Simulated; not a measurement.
**ReSe2: levels along high-symmetry lines**

```
CELL_PARAMETERS angstrom
3.17596 0.00000 0.00000
-1.58798 2.75046 0.00000
0.00000 0.00000 7.74529
ATOMIC_POSITIONS crystal
Re 0.00000 0.00000 0.00000
Se 0.33333 0.66667 0.22975
Se 0.66667 0.33333 0.77025
```

Atoms are numbered in the order listed.

The cell was built from the CdI2 type and relaxed in the same program, and has space group P-3m1; it needn't be a known or the stable phase.

Spin polarisation is left out, and whether a magnetic state lies lower isn't shown here.

No spin–orbit coupling, which matters for the heavy atoms here.

Theory: DFT, PBE, all-electron LAPW, scalar-relativistic.

Numerical set-up: a Γ-centred 11×11×6 k mesh, Fermi–Dirac smearing of 0.05 eV, basis error target 1 meV/atom, no spin polarisation.

Points in fractions of the reciprocal vectors of this cell: Γ (0, 0, 0), M (0.5, 0, 0), K (0.333, 0.333, 0), A (0, 0, 0.5), L (0.5, 0, 0.5), H (0.333, 0.333, 0.5). The path joins them by straight lines in the order Γ–M–K–Γ–A–L–H–A–L; legs that retrace an earlier one aren't tabulated. Energies are in eV from the Fermi level.

Problem. Metal or insulator at this level of theory?

Solution. No gap opens: metallic or semimetallic.

Problem. Tabulate bands 43 to 49, counted from the lowest band of the run, along the path.

Solution. 
```csv
k (1/Å),point,band 43,band 44,band 45,band 46,band 47,band 48,band 49
0.00,Γ,-3.31,-2.53,-1.29,-1.29,0.77,0.77,3.17
0.29,,-2.85,-2.53,-1.80,-1.63,0.01,0.90,2.21
0.57,,-3.24,-2.77,-2.41,-1.73,-0.32,0.81,2.01
0.86,,-3.61,-3.54,-2.84,-1.31,0.40,0.74,2.76
1.14,M,-3.78,-3.28,-3.00,-1.17,0.87,0.95,2.88
1.31,,-4.02,-3.29,-3.21,-1.26,0.81,0.97,2.40
1.47,,-4.36,-4.13,-3.36,-1.17,0.63,0.90,1.79
1.64,,-4.50,-4.50,-3.78,-0.76,0.18,0.67,1.90
1.80,K,-4.42,-4.22,-4.22,-0.26,-0.26,0.47,2.43
2.13,,-4.68,-4.42,-3.53,-0.54,-0.51,0.98,1.46
2.46,,-3.86,-3.27,-2.36,-1.52,-0.25,0.50,1.71
2.79,,-2.85,-2.63,-1.91,-1.68,0.03,0.67,2.34
3.12,Γ,-3.31,-2.53,-1.29,-1.29,0.77,0.77,3.17
3.22,,-3.39,-2.42,-1.29,-1.29,0.77,0.77,3.17
3.32,,-3.39,-2.25,-1.29,-1.29,0.76,0.76,3.18
3.42,,-3.39,-2.13,-1.29,-1.29,0.76,0.76,3.19
3.53,A,-3.39,-2.09,-1.29,-1.29,0.76,0.76,3.19
3.81,,-3.15,-2.35,-1.76,-1.63,0.20,0.91,2.07
4.10,,-3.24,-3.05,-2.25,-1.73,-0.09,0.83,1.57
4.38,,-3.61,-3.54,-2.82,-1.30,0.51,0.75,2.42
4.67,L,-3.78,-3.10,-3.05,-1.14,0.87,1.07,2.85
4.83,,-4.01,-3.34,-3.04,-1.31,0.80,1.08,2.38
5.00,,-4.37,-4.11,-3.26,-1.30,0.56,0.97,1.93
5.16,,-4.54,-4.52,-3.75,-0.91,0.05,0.70,2.19
5.33,H,-4.49,-4.22,-4.22,-0.40,-0.40,0.49,2.77
5.66,,-4.60,-4.34,-3.57,-0.73,-0.50,1.13,1.55
5.99,,-3.94,-3.25,-2.46,-1.30,-0.45,0.71,1.68
6.32,,-3.15,-2.50,-1.81,-1.72,0.23,0.68,2.13
6.65,A,-3.39,-2.09,-1.29,-1.29,0.76,0.76,3.19
```

Time and hardware: the run behind this (3 atoms in its input) needed 36 s on one thread (processor not recorded). The program was a development build.
